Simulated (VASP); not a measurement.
## MoBr3: relaxation of cell and atoms with PBE

Crystal: MoBr3.

```
Mo Br
1.0
     0.00000    3.35149    5.45029
     3.26386    0.00000    5.45029
     3.26386    3.35149    0.00000
Mo Br
1 3
Cartesian
  3.2639 3.3515 5.4503
  1.6319 1.6757 2.7251
  4.8958 5.0272 8.1754
  0.0000 0.0000 0.0000
```

The cell was built by a generator and needn't be a form met in nature.

| Quantity | Value |
| --- | --- |
| Program | VASP 6.6.1 |
| Task | relaxation of cell and atoms |
| Functional | PBE |
| Potentials or basis | VASP PAW PBE potentials, release 64 (Mo_sv, Br) |
| Cutoff | 520 eV |
| k mesh | 4 × 4 × 4 |
| Occupations | gaussian, width 0.15 eV |
| Spin | no spin polarisation |
| Further INCAR settings | PREC = Normal; ALGO = Fast; EDIFF = 0.0001; IBRION = 2; EDIFFG = -0.08; NSW = 24; ISIF = 3 |

| Property | Result |
| --- | --- |
| Relaxed volume | 21.06 Å³/atom |
| Relaxed cell | a = 5.044 Å, b = 4.970 Å, c = 4.773 Å, α = 62.32°, β = 60.75°, γ = 56.93° |
| Space group after relaxing (to 0.05 Å) | Fmmm (No. 69) |
| Energy gained by relaxing | 467.2 meV/atom |
| Ionic steps | 13 |
| Pressure after relaxing | -0.1 GPa |
| Band gap on the k mesh | none (metal or under the smearing width) |

Stress tensor (GPa, compression positive):
```
 0.51  0.00  0.00
 0.00 -0.54  0.00
 0.00  0.00 -0.29
```

Step by step:
```csv
step,energy change (eV),largest force (eV/Å),pressure (GPa),volume (Å³)
1,0.0000,0.0000,-7.67,119.24
2,-0.9082,0.0000,-3.13,96.24
3,-0.9917,0.0000,-0.11,90.09
4,-0.9935,0.0000,0.31,89.05
5,-1.1732,0.0000,0.92,87.30
6,-1.6821,0.0000,3.66,80.94
7,0.8257,0.0000,42.72,62.75
8,-1.7177,0.0000,5.02,79.58
9,-1.8315,0.0000,1.83,82.07
10,-1.8667,0.0000,-0.46,84.65
11,-1.8667,0.0000,-0.49,84.55
12,-1.8665,0.0000,-0.40,84.45
13,-1.8686,0.0000,-0.11,84.22
```

Final structure:
```yaml
crystal:
  lattice:
    - [0.00000, 3.42984, 3.69838]
    - [3.31982, 0.00000, 3.69838]
    - [3.31982, 3.42984, 0.00000]
  atoms:
    - { symbol: Mo, position: [0.50000, 0.50000, 0.50000] }
    - { symbol: Br, position: [0.25000, 0.25000, 0.25000] }
    - { symbol: Br, position: [0.75000, 0.75000, 0.75000] }
    - { symbol: Br, position: [0.00000, 0.00000, 0.00000] }
```

Levels at points of the mesh, in eV from the Fermi level:
| k point | band 14 | band 15 | band 16 | band 17 | band 18 | band 19 | band 20 | band 21 |
| --- | --- | --- | --- | --- | --- | --- | --- | --- |
| (0.00, 0.00, 0.00) | -1.82 | -1.75 | -1.72 | -1.03 | -0.96 | 0.95 | 1.04 | 1.21 |
| (0.50, 0.00, 0.00) | -2.48 | -1.91 | -1.37 | -0.07 | 0.23 | 0.44 | 1.22 | 1.34 |
| (0.50, 0.50, 0.00) | -2.56 | -1.14 | -1.03 | -0.66 | -0.63 | -0.50 | 0.29 | 0.36 |
| (0.50, 0.00, 0.50) | -2.04 | -1.04 | -0.61 | -0.58 | -0.52 | -0.27 | 0.38 | 0.64 |
| (0.00, 0.50, 0.50) | -1.77 | -0.84 | -0.57 | -0.50 | -0.50 | -0.16 | 0.46 | 0.64 |

It took 2.1 min on 1 thread of Intel(R) Xeon(R) 6975P-C (Granite Rapids), on a shared host, peak memory 0.22 GiB.

Caveat: the k mesh is coarse (spacing up to 0.37 Å⁻¹), so the values aren't converged; the volume moved by over 15 % at a fixed basis, so the end points are rough; an odd number of electrons without spin polarisation forces a metal; a magnetic or distorted state may lie lower.
